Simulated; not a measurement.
Runs of the program on TePd. It takes space group P-6m2 (No. 187, hexagonal). Conventional cell: a = 4.035 Å, b = 4.035 Å, c = 3.938 Å, α = 90.00°, β = 90.00°, γ = 120.00°. Pd (site symmetry -6m2) has 6 Te at 3.05 Å as nearest neighbours. Around Te (site symmetry -6m2) lie 6 Pd at 3.05 Å. Measurements of this composition are mostly on another form, of space group No. 194.

```tsv
level	U	hubbard projectors	double counting	gap on the mesh (eV)	pressure (GPa)
r2SCAN+U	Pd d U = 6 eV	ortho-atomic (the default)	fll (the default)	none	-11.8
r2SCAN+U	Pd d U = 2 eV	ortho-atomic (the default)	fll (the default)	none	-12.2
r2SCAN+U	Pd d U = 1 eV	ortho-atomic (the default)	fll (the default)	none	-12.2
r2SCAN+U	Pd d U = 5 eV	ortho-atomic (the default)	fll (the default)	none	-12.0
r2SCAN+U	Pd d U = 4 eV	ortho-atomic (the default)	fll (the default)	none	(a)
r2SCAN	-	-	-	none	-12.2
r2SCAN+U	Pd d U = 3 eV	ortho-atomic (the default)	fll (the default)	none	-12.2
r2SCAN+U	Pd d U = 8 eV	ortho-atomic (the default)	fll (the default)	none	-11.4
```

Alike in all rows: task band structure; potentials or basis built-in PAW; no spin polarisation; cell as given; k mesh 8 × 8 × 7; cutoff (eV) 500; smearing fermi-dirac 0.05 eV.

Problem. Estimate the missing entries.

Solution. (a) -12.1.

Caveats: spin-orbit coupling is left out, which moves the levels of the heavy elements; the PAW data sets come from PBE, with cores solved anew for the run's functional, which leaves a small shift of forces and pressure; U without spin polarisation on a metal has little footing (some runs); the U is typed as a test and isn't derived for this compound (some runs).

A k mesh can miss the band edges, and the runs leave out spin-orbit coupling on Pd, Te.

A gap of «none» marks a metal or a gap under the smearing width.

Wall time of the runs with 2 atoms in the input: r2SCAN+U band structure (6 runs), 12 to 16 s each; r2SCAN band structure, 15 s. They ran on 2 threads of Arm Neoverse V2. Launch command: `dft run input.yaml --threads 2 --pin off --max-ram 5632MiB --backend cpu --events-out ev --progress --plain --runs-dir out`. The times give a sense of scale, and aren't a controlled comparison. The hosts were shared, so the times are rough. The program was a development build.
